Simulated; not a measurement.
All numbers below come from DFT PBE, scalar-relativistic, plane waves, PAW. Cutoff 420 eV, Γ-centred meshes of about 0.25 Å⁻¹ or finer for metals and 0.3 Å⁻¹ for insulators (2π included), Gaussian smearing. No spin polarisation.

These are static total energies at zero pressure.

Compare these two cells of Nb₄Al₂F, each relaxed at this level.

1.

```
Al Nb F
1.0
     3.83444    0.00000    0.00000
     0.00000    3.83444    0.00000
     0.00000    0.00000    7.91587
Al Nb F
2 4 1
Direct
  0.50000 0.00000 0.24705
  0.00000 0.50000 0.75295
  0.50000 0.00000 0.84348
  0.00000 0.50000 0.15652
  0.50000 0.50000 0.50000
  0.00000 0.00000 0.50000
  0.50000 0.50000 0.00000
```

2.

```
Al Nb F
1.0
     4.58045    0.00000    0.00000
     0.00000    3.57028    0.00000
    -1.92847    0.00000    7.10772
Al Nb F
2 4 1
Direct
  0.50000 0.00000 0.50000
  0.00000 0.50000 0.50000
  0.81718 0.00000 0.19036
  0.39545 0.50000 0.22062
  0.18282 0.00000 0.80964
  0.60455 0.50000 0.77938
  0.00000 0.50000 0.00000
```

Question: Which would you expect to be lower, and how large is the difference?

Answer: Cell 2 is lower, by 19 meV/atom. Cell 1 has space group P-4m2 (No. 115), 16.6 Å³/atom and no gap on its mesh; cell 2 has space group P2/m (No. 10), 16.6 Å³/atom and no gap. Counting Al or Nb atoms around F (for each partner element, those within 1.25 times its shortest distance or 1.15 times the sum of covalent radii, where it is the nearest in units of that sum or under 1.3; a plus sign parts groups by distance over the sum of covalent radii), cell 1 has F 4 and cell 2 has F 2+4. Both come from trial cells of a structure search, whose lowest cell (Fmmm, 16.7 Å³/atom) lies 236 meV/atom below the lower of the two.

For metals, differences of a few meV/atom aren't resolved. A magnetic state wasn't ruled out in cells without spin, among them P-4m2, P2/m. With atoms moved at random, cell 2 (by 28 meV/atom) fell into a lower structure. Cell 1 had no clear such test and can be a saddle point. Some candidate types were left out of the draw beforehand, so a known form may be missing.

Time and hardware: 3 of the runs behind this (PBE cell relaxation; inputs of 7 atoms) took 52 s to 3.6 min of wall time each, on one thread of AMD EPYC 9R45 (Zen 5). Launch command: `dft run input.yaml --threads 1 --pin off --max-ram 2560MiB --backend cpu --events-out ev --progress --plain --runs-dir out`. The hosts were shared, so the times are rough. The program was a development build.
